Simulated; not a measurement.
Computed with an electronic-structure code, DFT PBE, scalar-relativistic, plane waves, PAW. Settings: cutoff 420 eV, Γ-centred meshes spaced at most about 0.3 Å⁻¹, and about 0.25 Å⁻¹ or finer for metals (2π included), Gaussian smearing. No spin polarisation.

Each guess is relaxed in cell and atoms at zero pressure, on a coarse mesh first where it starts far from rest and then on a converged one. The steps can't lower the symmetry of the start, but it can rise. Energies are static (0 K, no zero-point motion).

Two unrelaxed guesses for PtWS₃:

A.

```cif
data_structure
_symmetry_space_group_name_H-M 'Pm-3m'
_symmetry_Int_Tables_number 221
_cell_length_a 4.5254
_cell_length_b 4.5254
_cell_length_c 4.5254
_cell_angle_alpha 90.000
_cell_angle_beta 90.000
_cell_angle_gamma 90.000
_cell_volume 92.67
loop_
_atom_site_label
_atom_site_type_symbol
_atom_site_symmetry_multiplicity
_atom_site_Wyckoff_symbol
_atom_site_fract_x
_atom_site_fract_y
_atom_site_fract_z
_atom_site_occupancy
Pt1 Pt 1 b 0.50000 0.50000 0.50000 1
W1 W 1 a 0.00000 0.00000 0.00000 1
S1 S 3 c 0.00000 0.50000 0.50000 1
```

B.

```cif
data_structure
_symmetry_space_group_name_H-M 'P-6m2'
_symmetry_Int_Tables_number 187
_cell_length_a 4.4043
_cell_length_b 4.4043
_cell_length_c 5.9185
_cell_angle_alpha 90.000
_cell_angle_beta 90.000
_cell_angle_gamma 120.000
_cell_volume 99.43
loop_
_atom_site_label
_atom_site_type_symbol
_atom_site_symmetry_multiplicity
_atom_site_Wyckoff_symbol
_atom_site_fract_x
_atom_site_fract_y
_atom_site_fract_z
_atom_site_occupancy
Pt1 Pt 1 b 0.00000 0.00000 0.50000 1
W1 W 1 e 0.66667 0.33333 0.00000 1
S1 S 2 h 0.33333 0.66667 0.67591 1
S2 S 1 c 0.33333 0.66667 0.00000 1
```

**Question.** Do they relax into the same structure? If not, which is lower?

**Answer.** No. B ends lower, by 0.66 eV/atom. A: Pm-3m at 18.5 Å³/atom → Pm-3m (cubic perovskite type) at 19.2 Å³/atom; B: P-6m2 at 19.9 Å³/atom → P-6m2 at 21.2 Å³/atom. Counting S atoms around Pt and W (those within 1.25 times the shortest such distance or 1.15 times the sum of covalent radii, 1.27 where that leaves under three; the shortest distance is added where it exceeds 1.18 times the sum of covalent radii), the end of A has Pt 6, W 12 from 3.2 Å and the end of B has Pt 6, W 3. The end of B holds S–S pairs (shortest 2.37 Å); in the end of A the shortest S–S distance is 3.24 Å. End of A. Conventional cell: a = 4.578 Å. Pt has 6 S at 2.29 Å; around W lie 12 S at 3.24 Å; S has 2 Pt at 2.29 Å, 4 W at 3.24 Å and 8 S at 3.24 Å. End of B. Conventional cell: a = 3.831 Å, c = 8.341 Å. Around Pt lie 6 S at 2.51 Å; W is surrounded by 3 S at 2.21 Å; around S on a site of symmetry 3m lie 1 S at 2.37 Å, 3 Pt at 2.51 Å and 1 S at 2.98 Å; 1 more site not described.

Ends held by symmetry can be saddle points. Neither end is the lowest form computed: that has space group P4mm (No. 99) and lies 0.32 eV/atom below the better end. Even the lowest of the cells shown lies +0.68 eV/atom against the elements. No dispersion correction is applied, so the spacing and binding between layers, chains or molecules are poorly described (P-6m2), and this can change margins and order among such cells. Spin–orbit coupling, which can matter for Pt and W, is left out. Some types were kept out of the candidates beforehand, so the set may lack a known form.
